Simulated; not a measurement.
# Zr3S2: from a coarse screen to converged energies

Computed with an electronic-structure code, DFT PBE, scalar-relativistic, plane waves, PAW. The screen uses 420 eV, coarse Γ-centred meshes (up to 0.6 Å⁻¹ on the start cell), Gaussian smearing of 0.2 eV, tolerances of 0.08 eV/Å and 0.8 GPa and 16 steps at most, with the symmetry of each start kept. No spin polarisation. Energies are free energies per atom, good to about 0.1 eV/atom between metallic cells, end volumes are rough, and groups of ends are read at 0.1 Å.

The best distinct ends for Zr3S2, in the order of the screen (coordination counts S atoms around Zr (those within 1.25 times the shortest such distance or 1.15 times the sum of covalent radii; a plus sign parts nearer from farther groups; a slash parts the counts of unlike sites)):

```tsv
cell	form	sites	coordination	k mesh	V (Å³/atom)	ΔF (meV/atom)
1	I4/mmm	Zr 4e, 2a; S 4e	Zr 2/4+1	6×6×6	19.5	0
2	P4/mbm	Zr 4h, 2a; S 4g	Zr 4/6	3×3×4	17.8	74
3	P-3m1	Zr 1a, 2d; S 2d	Zr 3/6	5×5×2	19.4	113
```

Each was then relaxed again at the same cutoff on a converged mesh (about 0.25 Å⁻¹ or finer for metals, 0.3 Å⁻¹ for insulators) with narrower smearing and tight tolerances.

Question: What do the converged relaxations give?

Answer: The order holds; relative to cell 1, the largest shift is 1 meV/atom, for cell 3.

| cell | k mesh | smearing (eV) | V (Å³/atom) | ΔE (meV/atom) | shift from the screen (meV/atom) | gap on mesh (eV) |
| --- | --- | --- | --- | --- | --- | --- |
| 1 | 12×12×12 | 0.10 | 19.5 | 0 | 0 | 0.00 |
| 2 | 6×6×10 | 0.10 | 17.8 | 73 | -1 | 0.00 |
| 3 | 12×12×4 | 0.10 | 19.4 | 112 | -1 | 0.00 |

Energies count from cell 1; meshes are those of each computed cell. The screen's values are free energies at wide smearing, which favour metallic cells; the refined ones are extrapolated to zero smearing.

Trial moments fell under 0.15 μB along the way in I4/mmm, P4/mbm and P-3m1; another start might hold them. Some candidate types were left out of the draw beforehand, so a known form may be missing.

Wall times with 5 to 10 atoms in the input, where recorded: PBE single point (3 runs), 5.2 to 32 s each; PBE cell relaxation (6 runs), 14 s to 1.7 min each. They ran on one thread of Intel Xeon 6975P-C (Granite Rapids). Launch command: `dft run input.yaml --threads 1 --pin off --max-ram 2560MiB --backend cpu --events-out ev --progress --plain --runs-dir out`. Each time covers all that its run computed. The hosts were shared, so the times are rough. The program was a development build.
